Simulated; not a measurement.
Level of theory: DFT PBE, scalar-relativistic, plane waves, PAW. Settings: cutoff 420 eV, Γ-centred meshes spaced at most about 0.3 Å⁻¹, and about 0.25 Å⁻¹ or finer for metals (2π included), Gaussian smearing. No spin polarisation in the final relaxations.

Temperature and zero-point effects are left out. All come from trial cells, and lower structures may exist.

**Question.** These unrelaxed guesses for GaP are each relaxed within their symmetry. Order them by the energy at which they end, lowest first.
A.

```
CELL_PARAMETERS angstrom
3.50548 0.00000 0.00000
0.00000 3.50548 0.00000
0.00000 0.00000 3.38189
ATOMIC_POSITIONS crystal
Ga 0.00000 0.00000 0.00000
P 0.50000 0.50000 0.50000
```

B.

```
CELL_PARAMETERS angstrom
3.78124 0.00000 0.00000
-1.89062 3.27465 0.00000
0.00000 0.00000 5.07087
ATOMIC_POSITIONS crystal
Ga 0.00000 0.00000 0.00000
Ga 0.00000 0.00000 0.50000
P 0.33333 0.66667 0.25000
P 0.66667 0.33333 0.75000
```

**Answer.** B (ends in P6_3/mmc, nickel arsenide type, 0 meV/atom), A (ends in P4/mmm, tetragonally distorted caesium chloride type, 284 meV/atom).

Cells relaxed within their symmetry can be saddle points. The part of the Crystallography Open Database at hand lists GaP in space group No. 216, which no cell shown has. Some candidate types were left out of the draw beforehand, so a known form may be missing.

Cost: of two of the runs behind this (PBE cell relaxation; inputs of 2 to 4 atoms), the shorter needed 57 s of wall time and the longer 3.9 min, on one thread of Arm Neoverse V1. Launch command: `dft run input.yaml --threads 1 --pin off --max-ram 2048MiB --backend cpu --events-out ev --progress --plain --runs-dir out`. The hosts were shared with other jobs. The program was a development build.
